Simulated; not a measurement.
Method: DFT PBE, scalar-relativistic, plane waves, PAW. All cells share a 420 eV cutoff and Γ-centred k meshes spaced at most about 0.3 Å⁻¹ (about 0.25 or finer for metals, 2π included). No spin polarisation.

Each guess is relaxed in cell and atoms at zero pressure, on a coarse mesh first where it starts far from rest and then on a converged one. The steps can't lower the symmetry of the start, but it can rise. Energies are static (0 K, no zero-point motion).

Two unrelaxed guesses for AlIn₂Sb₃:

A.

Space group P3m1 (No. 156). a = 4.198 Å, b = 4.198 Å, c = 10.283 Å, α = 90.00°, β = 90.00°, γ = 120.00°
```csv
atom,site,symmetry,x,y,z
Al,1a,3m.,0.0000,0.0000,0.3333
In,1b,3m.,0.3333,0.6667,0.0000
In,1c,3m.,0.6667,0.3333,0.6667
Sb,1b,3m.,0.3333,0.6667,0.7500
Sb,1c,3m.,0.6667,0.3333,0.4167
Sb,1a,3m.,0.0000,0.0000,0.0833
```

B.

Space group P-6m2 (No. 187). a = 4.527 Å, b = 4.527 Å, c = 8.460 Å, α = 90.00°, β = 90.00°, γ = 120.00°
```tsv
atom	site	symmetry	x	y	z
Al	1a	-6m2	0.0000	0.0000	0.0000
In	2i	3m.	0.6667	0.3333	0.2481
Sb	1b	-6m2	0.0000	0.0000	0.5000
Sb	1c	-6m2	0.3333	0.6667	0.0000
Sb	1d	-6m2	0.3333	0.6667	0.5000
```

Task: Do they relax into the same structure? If not, which is lower?

Result: No. A ends lower, by 237 meV/atom. A: P3m1 at 26.2 Å³/atom → P3m1 at 34.3 Å³/atom; B: P-6m2 at 25.0 Å³/atom → P-6m2 at 26.6 Å³/atom. Counting Sb atoms around Al and In (those within 1.25 times the shortest such distance or 1.15 times the sum of covalent radii, 1.27 where that leaves under three; the shortest distance is added where it exceeds 1.18 times the sum of covalent radii), the end of A has Al 4, In 4 and the end of B has Al 5 from 3.1 Å, In 9 from 3.5 Å. End of A. Conventional cell: a = 4.592 Å, c = 11.265 Å. Around Al lie 4 Sb at 2.69–2.77 Å; In on its first site has 4 Sb at 2.84–2.88 Å; around Sb on its first site lie 3 Al at 2.77 Å and 1 In at 2.88 Å; 3 more sites not described. End of B. Conventional cell: a = 5.406 Å, c = 6.313 Å. Al has 5 Sb at 3.12–3.16 Å and 6 In at 3.49 Å; In has 2 In at 3.11–3.21 Å, 3 Al at 3.49 Å and 9 Sb at 3.49–3.51 Å; Sb on its first site is surrounded by 3 Sb at 3.12 Å, 2 Al at 3.16 Å and 6 In at 3.51 Å; 2 more sites not described.

Ends held by symmetry can be saddle points. Neither end is the lowest form computed: that has Al and In ordered on zinc blende sites, space group I-4m2 (No. 119) and lies 6 meV/atom below the better end. These runs have no spin–orbit coupling, which can matter for Sb. Some candidate types were left out of the draw beforehand, so a known form may be missing.
